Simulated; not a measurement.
Level of theory: DFT PBE, scalar-relativistic, plane waves, PAW, and for the lanthanide a 4f-in-core norm-conserving potential. Settings: cutoff 690 eV, Γ-centred meshes spaced at most about 0.3 Å⁻¹, and about 0.25 Å⁻¹ or finer for metals (2π included), Gaussian smearing. No spin polarisation.

Each guess is relaxed in cell and atoms at zero pressure, on a coarse mesh first where it starts far from rest and then on a converged one. The steps can't lower the symmetry of the start, but it can rise. Energies are static (0 K, no zero-point motion).

This guess for TmZn isn't its lowest structure:

```cif
data_structure
_symmetry_space_group_name_H-M 'P6_3/mmc'
_symmetry_Int_Tables_number 194
_cell_length_a 3.8762
_cell_length_b 3.8762
_cell_length_c 6.2607
_cell_angle_alpha 90.000
_cell_angle_beta 90.000
_cell_angle_gamma 120.000
_cell_volume 81.46
loop_
_atom_site_label
_atom_site_type_symbol
_atom_site_symmetry_multiplicity
_atom_site_Wyckoff_symbol
_atom_site_fract_x
_atom_site_fract_y
_atom_site_fract_z
_atom_site_occupancy
Tm1 Tm 2 c 0.33333 0.66667 0.25000 1
Zn1 Zn 2 a 0.00000 0.00000 0.00000 1
```

Question: What does it relax into?

Answer: P6_3/mmc at 20.4 Å³/atom → P6_3/mmc at 23.7 Å³/atom. Conventional cell: a = 3.518 Å, c = 8.826 Å. Tm is surrounded by 6 Zn at 3.00 Å and 6 Tm at 3.52 Å; Zn has 6 Tm at 3.00 Å and 6 Zn at 3.52 Å.

```xyz
4
Lattice="3.5181 0.0000 0.0000 -1.7591 3.0468 0.0000 0.0000 0.0000 8.8256" Properties=species:S:1:pos:R:3 pbc="T T T"
Tm    0.0000    2.0312    2.2064
Tm    1.7591    1.0156    6.6192
Zn    0.0000    0.0000    0.0000
Zn    0.0000    0.0000    4.4128
```

Question: Compare it with the lowest TmZn structure at this level.

Answer: It lies 209 meV/atom above the lowest of the 3 forms computed, a structure that the Crystallography Open Database (COD) lists, of the caesium chloride type. Space group Pm-3m (No. 221), cubic, a = 3.510 Å. Tm is surrounded by 8 Zn at 3.04 Å and 6 Tm at 3.51 Å; around Zn lie 8 Tm at 3.04 Å and 6 Zn at 3.51 Å. That form has 21.6 Å³/atom and no gap on its mesh, nor has the guess's end. Counting all near atoms (those within 1.25 times the shortest distance at each site; a plus sign parts nearer from farther groups), the guess's end has Tm 6+6, Zn 6+6 and the lowest form has Tm 8+6, Zn 8+6.

Some structure types and database cells were kept out of the candidates from the start, so a known form may be missing.

The lanthanide is trivalent by construction, without f bands, f moments or other valences.
